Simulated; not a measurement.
Theory: DFT PBE, scalar-relativistic, plane waves, PAW. Settings: cutoff 420 eV, Γ-centred meshes spaced at most about 0.3 Å⁻¹, and about 0.25 Å⁻¹ or finer for metals (2π included), Gaussian smearing. No spin polarisation.

All energies are static (0 K, no zero-point motion).

Two relaxed structures of Ca3PbO:

A. Space group R-3c (No. 167), trigonal, a = 7.132 Å, c = 23.777 Å. Around Ca lie 1 O at 2.12 Å, 2 Pb at 3.20 Å and 2 Ca at 3.66 Å; Pb is surrounded by 6 Ca at 3.20 Å; O has 3 Ca at 2.12 Å.

B. Space group P6_3/mmc (No. 194), hexagonal, a = 8.453 Å, c = 5.469 Å. Around Ca lie 2 Pb at 3.18 Å, 2 O at 3.39 Å and 2 Ca at 3.48 Å; Pb has 2 Pb at 2.73 Å and 6 Ca at 3.18 Å; around O lie 6 Ca at 3.39 Å (long against the sum of covalent radii).

Problem. Which would you expect to be lower, and how large is the difference?

Solution. A is lower, by 1.26 eV/atom. A has space group R-3c (No. 167), 34.9 Å³/atom and no gap on its mesh; B has space group P6_3/mmc (No. 194), 33.8 Å³/atom and no gap. Counting Ca or Pb atoms around O (for each partner element, those within 1.25 times its shortest distance or 1.15 times the sum of covalent radii, where it is the nearest in units of that sum or under 1.3; the shortest distance is added where it exceeds 1.18 times the sum of covalent radii), A has O 3 and B has O 6 from 3.4 Å. The lower one is the more open, so pressure narrows the difference. Both come from invented guesses. The lowest form computed isn't among them: it has the antiperovskite type, space group Pm-3m (No. 221), 23.2 Å³/atom, is reached from a cell as deposited in COD and lies 287 meV/atom below the best shown.

Spin–orbit coupling, which can matter for Pb, is left out. Cells relaxed within their symmetry can be saddle points. Some structure types and database cells were kept out of the candidates from the start, so a known form may be missing.
